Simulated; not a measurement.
Theory: DFT PBE, scalar-relativistic, plane waves, PAW. Settings: cutoff 420 eV, Γ-centred meshes spaced at most about 0.3 Å⁻¹, and about 0.25 Å⁻¹ or finer for metals (2π included), Gaussian smearing. No spin polarisation.

Temperature and zero-point effects are left out.

Question: Which of these relaxed structures of CdTe5 is the lowest in energy?
A.

```cif
data_structure
_symmetry_space_group_name_H-M 'P-62m'
_symmetry_Int_Tables_number 189
_cell_length_a 7.1631
_cell_length_b 7.1631
_cell_length_c 4.1994
_cell_angle_alpha 90.000
_cell_angle_beta 90.000
_cell_angle_gamma 120.000
_cell_volume 186.60
loop_
_atom_site_label
_atom_site_type_symbol
_atom_site_symmetry_multiplicity
_atom_site_Wyckoff_symbol
_atom_site_fract_x
_atom_site_fract_y
_atom_site_fract_z
_atom_site_occupancy
Cd1 Cd 1 a 0.00000 0.00000 0.00000 1
Te1 Te 2 c 0.33333 0.66667 0.00000 1
Te2 Te 3 g 0.00000 0.67316 0.50000 1
```

B.

```cif
data_structure
_symmetry_space_group_name_H-M 'P6/mmm'
_symmetry_Int_Tables_number 191
_cell_length_a 6.9749
_cell_length_b 6.9749
_cell_length_c 4.9108
_cell_angle_alpha 90.000
_cell_angle_beta 90.000
_cell_angle_gamma 120.000
_cell_volume 206.90
loop_
_atom_site_label
_atom_site_type_symbol
_atom_site_symmetry_multiplicity
_atom_site_Wyckoff_symbol
_atom_site_fract_x
_atom_site_fract_y
_atom_site_fract_z
_atom_site_occupancy
Cd1 Cd 1 a 0.00000 0.00000 0.00000 1
Te1 Te 3 g 0.00000 0.50000 0.50000 1
Te2 Te 2 c 0.33333 0.66667 0.00000 1
```

C.

```cif
data_structure
_symmetry_space_group_name_H-M 'F-43m'
_symmetry_Int_Tables_number 216
_cell_length_a 9.0293
_cell_length_b 9.0293
_cell_length_c 9.0293
_cell_angle_alpha 90.000
_cell_angle_beta 90.000
_cell_angle_gamma 90.000
_cell_volume 736.14
loop_
_atom_site_label
_atom_site_type_symbol
_atom_site_symmetry_multiplicity
_atom_site_Wyckoff_symbol
_atom_site_fract_x
_atom_site_fract_y
_atom_site_fract_z
_atom_site_occupancy
Cd1 Cd 4 a 0.00000 0.00000 0.00000 1
Te1 Te 4 c 0.25000 0.25000 0.25000 1
Te2 Te 16 e 0.62466 0.12466 0.12466 1
```

Answer: A. The next of these, B, lies 208 meV/atom higher. Forms: A P-62m; B CaCu5 type, P6/mmm; C F-43m. Counting Te atoms around Cd (those within 1.25 times the shortest such distance or 1.15 times the sum of covalent radii, 1.27 where that leaves under three; the shortest distance is added where it exceeds 1.18 times the sum of covalent radii): A has Cd 6; B has Cd 18 from 4.0 Å; C has Cd 16 from 3.7 Å. All come from invented guesses. The lowest form computed isn't among them: it has space group R32 (No. 155), 32.0 Å³/atom and lies 50 meV/atom below the best shown. Even the lowest of the cells shown lies +0.12 eV/atom against the elements.

These runs have no spin–orbit coupling, which can matter for Te. Cells relaxed within their symmetry can be saddle points. Some types were kept out of the candidates beforehand, so the set may lack a known form.
